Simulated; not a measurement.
All numbers below come from an electronic-structure code, DFT PBE, scalar-relativistic, plane waves, PAW, and for the lanthanide a 4f-in-core norm-conserving potential. Settings: cutoff 630 eV, Γ-centred meshes spaced at most about 0.3 Å⁻¹, and about 0.25 Å⁻¹ or finer for metals (2π included), Gaussian smearing. No spin polarisation.

Each guess is relaxed in cell and atoms at zero pressure, on a coarse mesh first where it starts far from rest and then on a converged one. The steps can't lower the symmetry of the start, but it can rise. Energies are static (0 K, no zero-point motion).

Two unrelaxed guesses for CaDyAs₃:

A.

```yaml
crystal:
  lattice:
    - [4.94932, 0.00000, 0.00000]
    - [0.00000, 4.94932, 0.00000]
    - [0.00000, 0.00000, 4.94932]
  atoms:
    - { symbol: Ca, position: [0.50000, 0.50000, 0.50000] }
    - { symbol: Dy, position: [0.00000, 0.00000, 0.00000] }
    - { symbol: As, position: [0.50000, 0.00000, 0.50000] }
    - { symbol: As, position: [0.00000, 0.50000, 0.50000] }
    - { symbol: As, position: [0.50000, 0.50000, 0.00000] }
```

B.

```yaml
crystal:
  lattice:
    - [4.31277, 0.00000, 0.00000]
    - [-2.15638, 3.73497, 0.00000]
    - [0.00000, 0.00000, 8.17876]
  atoms:
    - { symbol: Ca, position: [0.66667, 0.33333, 0.00000] }
    - { symbol: Dy, position: [0.00000, 0.00000, 0.50000] }
    - { symbol: As, position: [0.00000, 0.00000, 0.77710] }
    - { symbol: As, position: [0.00000, 0.00000, 0.22290] }
    - { symbol: As, position: [0.00000, 0.00000, 0.00000] }
```

Task: Where do they end, and which end is lower?

Result: A ends lower, by 38 meV/atom. A: Pm-3m at 24.2 Å³/atom → Pm-3m (cubic perovskite type) at 27.8 Å³/atom; B: P-6m2 at 26.3 Å³/atom → P-6m2 at 41.0 Å³/atom. Counting As atoms around Ca and Dy (those within 1.25 times the shortest such distance or 1.15 times the sum of covalent radii, 1.27 where that leaves under three), the end of A has Ca 6, Dy 12 and the end of B has Ca 3, Dy 2. The end of B holds As–As units of three or more atoms (shortest 2.47 Å); in the end of A the shortest As–As distance is 3.66 Å. End of A. Conventional cell: a = 5.181 Å. Ca has 6 As at 2.59 Å; around Dy lie 12 As at 3.66 Å; As has 2 Ca at 2.59 Å, 4 Dy at 3.66 Å and 8 As at 3.66 Å. End of B. Conventional cell: a = 4.807 Å, c = 10.238 Å. Around Ca lie 3 As at 2.78 Å; Dy has 2 As at 2.65 Å; around As on a site of symmetry 3m lie 1 As at 2.47 Å and 1 Dy at 2.65 Å; 1 more site not described.

Ends held by symmetry can be saddle points. Neither end is the lowest form computed: that has space group P4mm (No. 99) and lies 0.61 eV/atom below the better end. Even the lowest of the cells shown lies +0.17 eV/atom against the elements. Some structure types and database cells were kept out of the candidates from the start, so a known form may be missing.

The lanthanide is trivalent by construction, without f bands, f moments or other valences. The reference runs of the other elements, and any phases without the lanthanide, used 420 eV, which shifts energies against them by under 10 meV/atom. The lanthanide's reference is the lowest of its hcp, dhcp and fcc cells.
